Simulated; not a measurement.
Computed properties of ZrSnO4 (monoclinic HfO2 sites, Pc)

All numbers come from a plane-wave code. Simulation only: non-magnetic, and no claim that this is the phase found in nature.

Structure: a 12-atom cell of ZrSnO4 built on monoclinic HfO2 (relaxed group Pc), at its r2SCAN minimum. Space group Pc (No. 7), monoclinic; conventional cell a = 5.160 Å, b = 5.027 Å, c = 5.488 Å, β = 94.9°, 11.82 Å³ an atom. Zr has 7 O at 2.02–2.43 Å; Sn has 6 O at 2.01–2.24 Å; O has 1 Sn at 2.03 Å and 2 Zr at 2.04–2.23 Å; O has 2 Sn at 2.07–2.24 Å and 2 Zr at 2.19–2.43 Å; O has 1 Sn at 2.01 Å and 2 Zr at 2.02–2.20 Å; O has 2 Sn at 2.03–2.09 Å and 1 Zr at 2.15 Å.

```xyz
12
Lattice="5.1562 0.0000 0.2013 0.0000 5.0272 0.0000 -0.6807 0.0000 5.4457" Properties=species:S:1:pos:R:3 pbc="T T T"
Zr    0.9449    1.1368    3.9386
Sn    3.3185    3.7101    4.5897
Sn    3.6588    1.3172    1.8669
Zr    1.2852    3.8905    1.2158
O     1.5734    2.7540    5.0055
O     2.4939    4.8699    3.0807
O     2.8342    0.1573    0.3579
O     1.9137    2.2732    2.2826
O     0.0657    0.1625    2.1753
O     4.6898    2.7598    0.8741
O     4.3495    2.2674    3.5970
O    -0.2747    4.8648    4.8982
```

Band edges at fixed r2SCAN geometry:
```csv
level,k mesh,gap (eV),kind,edges,least direct gap (eV)
PBE,6×6×6,3.14,indirect,Y₂ → Γ,3.24
PBE+SOC,6×6×6,3.15,indirect,Y₂ → Γ,3.24
r2SCAN,6×6×6,3.75,indirect,Y₂ → Γ,3.85
HSE06,4×4×4,4.79,indirect,Y₂ → Γ,4.90
PBE0,4×4×4,5.54,indirect,Y₂ → Γ,5.64
```
PBE: smearing of 0.02 eV; the others have fixed occupations.
Wave cutoffs: 420 eV, 500 eV (r2SCAN).

HSE06 gives an indirect gap of 4.79 eV, from Y₂ to Γ; the least direct gap is 4.90 eV at Γ. Spin-orbit coupling changes the PBE gap by +0.003 eV, to 3.15 eV.

r2SCAN covers 37 % of the step from PBE to HSE06. For gaps to 0.1 eV, spin-orbit coupling (up to 0.01 eV here) can be left out. All these functionals give a gap of the same kind, indirect.

Only the levels marked +SOC include spin-orbit coupling.

The meshes of the hybrids are coarse, so their gaps aren't converged to the digits shown.

Cost: 7 timed runs behind this (inputs of 12 atoms) needed 6.3 s to 1.7 min of wall time each (median 21 s), on one NVIDIA H100 GPU, with 2 threads of AMD EPYC 7R13 (Zen 3). For example: r2SCAN single point, 6.3 s; PBE band structure, 6.5 s; r2SCAN relaxation, 21 s; PBE relaxation, 39 s; PBE0 single point, 73 s; HSE06 single point, 1.7 min. The times give a sense of scale, and aren't a controlled comparison. The hosts were shared, and the program was a development build.
